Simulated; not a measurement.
Calculated In-113 NMR of the central transition for In₂O₃ under strain

Cell: a structure deposited in the COD, relaxed with PBE at fixed cell and then changed (z stretched by 3 %, ions relaxed).

```xyz
10
Lattice="2.7435 1.5840 4.9818 -2.7435 1.5840 4.9818 0.0000 -3.1679 4.9818" Properties=species:S:1:pos:R:3 pbc="T T T"
In    0.0000    0.0000    5.3224
In    0.0000    0.0000    2.1502
In    0.0000    0.0000    9.6229
In    0.0000    0.0000   12.7951
O    -1.1151    1.5840    8.7181
O    -0.8142   -1.7577    8.7181
O     1.9293    0.1737    8.7181
O     1.1151   -1.5840    6.2272
O     0.8142    1.7577    6.2272
O    -1.9293   -0.1737    6.2272
```

Sites (sets of like atoms) are named by element and the number of their first atom in this list.

The numbers come from a DFT calculation (PBE, plane waves and PAW, scalar-relativistic, 420 eV cutoff, Γ-centred 7×7×7 k-points, Fermi–Dirac smearing 0.02 eV).

In-113 has I = 9/2 and Q = 761.0 mb (Pyykkö 2018); at 14.1 T its Larmor frequency is ν₀ = 132.0 MHz (from the bare nuclear moment; shielding lowers the observed one by a per cent or two). Only the quadrupole interaction is simulated: positions count from each site's isotropic chemical shift, and shift anisotropy, dipolar and J coupling are left out.

Simulated pattern of one In site (static powder, Gaussian broadening 9 kHz):

| offset (kHz) | height |
| --- | --- |
| -140.0 | 3 |
| -130.2 | 81 |
| -120.5 | 100 |
| -110.8 | 63 |
| -101.1 | 51 |
| -91.3 | 44 |
| -81.6 | 40 |
| -71.9 | 38 |
| -62.2 | 36 |
| -52.5 | 35 |
| -42.7 | 33 |
| -33.0 | 33 |
| -23.3 | 32 |
| -13.6 | 32 |
| -3.9 | 31 |
| 5.9 | 26 |
| 15.6 | 27 |
| 25.3 | 29 |
| 35.0 | 31 |
| 44.8 | 36 |
| 54.5 | 44 |
| 64.2 | 71 |
| 73.9 | 58 |
| 83.6 | 2 |

Question: Which |C_Q| and η does the pattern imply?

Answer: The pattern spans 201 kHz before broadening and its centre of gravity is at -38.6 kHz, which fixes P_Q; the places of the horns and steps fix η. That gives P_Q = 60.6 MHz, |C_Q| = 60.6 MHz and η = 0.00. The sign of C_Q can't be read from the pattern.

An axis of threefold or higher order runs through In, so V_zz lies along it and η is zero.

Without spin–orbit coupling (the program notes it for In) the gradients can shift by some per cent, and by up to a factor of two, as the program warns.

The relaxation (5 steps) took 20 s of wall time (78 s of CPU time) and 0.66 GiB at its peak, on 4 threads of Arm Neoverse V2 (aarch64; 8 cores open to the job, memory cap 8.0 GiB, no GPU), a shared host with a load of 0.7 a core.
